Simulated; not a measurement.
This guess for ZnO is about to be relaxed.

```
CELL_PARAMETERS angstrom
4.86277 0.00000 0.00000
-2.43138 4.21128 0.00000
0.00000 0.00000 8.25239
ATOMIC_POSITIONS crystal
Zn 0.80000 0.40000 0.08333
Zn 0.60000 0.40000 0.41667
Zn 0.40000 0.80000 0.25000
Zn 0.60000 0.20000 0.75000
Zn 0.20000 0.60000 0.58333
Zn 0.40000 0.60000 0.91667
O 0.60000 0.20000 0.25000
O 0.20000 0.60000 0.08333
O 0.40000 0.60000 0.41667
O 0.80000 0.40000 0.58333
O 0.60000 0.40000 0.91667
O 0.40000 0.80000 0.75000
```

All numbers below come from DFT PBE, scalar-relativistic, plane waves, PAW. Cutoff 420 eV, Gaussian smearing, Γ-centred meshes. Cell and atoms relax first on a coarse mesh and then on a converged one. In between, the cell is made exact in the group found at 0.06 Å. The steps can't lower the symmetry of their start. No spin polarisation.

A guess keeps its type if space group and coordination stay and the shape of the cell changes little (axis ratios within about 15 %, angles within 6°); the volume may change.

Problem. Does it keep its structure type, or change into something else?

Solution. It keeps its type. The symmetry stays P6_122 (No. 178). The volume per atom grows by 34.9 %, from 14.1 to 19.0 Å³. The shortest distance goes from 1.68 Å (Zn–O) to 1.88 Å (Zn–O). The ratio c/a of the conventional cell changes by a factor of 1.12. Counting neighbours within 15 % of an atom's shortest distance, the start has O 3, Zn 3 and the end O 3, Zn 3.

Formation energies are uncorrected and refer to the elements' standard structures at the same level (O₂ as a molecule).

Problem. At what energy does it end?

Solution. −1.137 eV/atom. It lies below the elements, which doesn't yet make it stable against other compounds or structures.

The last run used a 6×6×4 mesh (in the run's order of axes) for its 12-atom cell and Gaussian smearing of 0.02 eV. A later test with randomly moved atoms led to a structure 197 meV/atom lower, so this end is a saddle point or a shallow minimum.

Wall time of the runs with 12 atoms in the input, where recorded: PBE single point, 16 s; PBE cell relaxation (2 runs), 2.2 to 3.6 min each. They ran on one thread of Intel Xeon Platinum 8259CL (Skylake/Cascade Lake). Launch command: `dft run input.yaml --threads 1 --pin off --max-ram 2560MiB --backend cpu --events-out ev --progress --plain --runs-dir out`. The times give a sense of scale, and aren't a controlled comparison. The hosts were shared, and the program was a development build.
